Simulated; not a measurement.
The guess for Hf6F was proposed by analogy with related compounds (R-3, No. 148). Its size is a guess.

```
Hf F
1.0
     2.72500    1.57328    5.00000
    -2.72500    1.57328    5.00000
     0.00000   -3.14656    5.00000
Hf F
6 1
Direct
  0.42300 0.08300 0.74300
  0.08300 0.74300 0.42300
  0.74300 0.42300 0.08300
  0.57700 0.91700 0.25700
  0.91700 0.25700 0.57700
  0.25700 0.57700 0.91700
  0.00000 0.00000 0.00000
```

Computed with DFT PBE, scalar-relativistic, plane waves, PAW. Cutoff 420 eV, Gaussian smearing, Γ-centred meshes. Cell and atoms relax first on a coarse mesh, the cell is then made exact in the group found at 0.06 to 0.08 Å, and last on a converged mesh; the steps can't lower the symmetry of their start. No spin polarisation.

A guess keeps its type if space group and coordination stay and the shape of the cell changes little (axis ratios within about 15 %, angles within 6°); the volume may change.

**Question.** Does it keep its structure type, or change into something else?

**Answer.** It keeps its type. The symmetry stays R-3 (No. 148). The volume per atom grows by 10.2 %, from 18.4 to 20.2 Å³. The shortest distance goes from 2.23 Å (Hf–F) to 2.38 Å (Hf–F). The ratio c/a of the conventional cell changes by a factor of 1.01. Counting neighbours within 15 % of an atom's shortest distance, the start has F 6, Hf 1 and the end F 6, Hf 1.

Formation energies are uncorrected and refer to the elements' standard structures at the same level (F₂ as a molecule).

**Question.** At what energy does it end?

**Answer.** −0.48 eV/atom.

The last run used a 6×6×6 mesh for its 7-atom cell and Gaussian smearing of 0.10 eV. Spin–orbit coupling, which can matter for Hf, is left out. The cell is a metal run without spin; a magnetic state may lie lower. Symmetry constrained the relaxation, so the result can be a saddle point. Another cell of the same search, in P-31m, lies 15 meV/atom lower, so this cell isn't the stable form at this level.

Run times: 3 of the runs behind this (PBE cell relaxation; inputs of 7 atoms) took 33 s to 2.4 min of wall time each, on one thread of Intel Xeon 6975P-C (Granite Rapids). Launch command: `dft run input.yaml --threads 1 --pin off --max-ram 2560MiB --backend cpu --events-out ev --progress --plain --runs-dir out`. The hosts were shared, so the times are rough. The program was a development build.
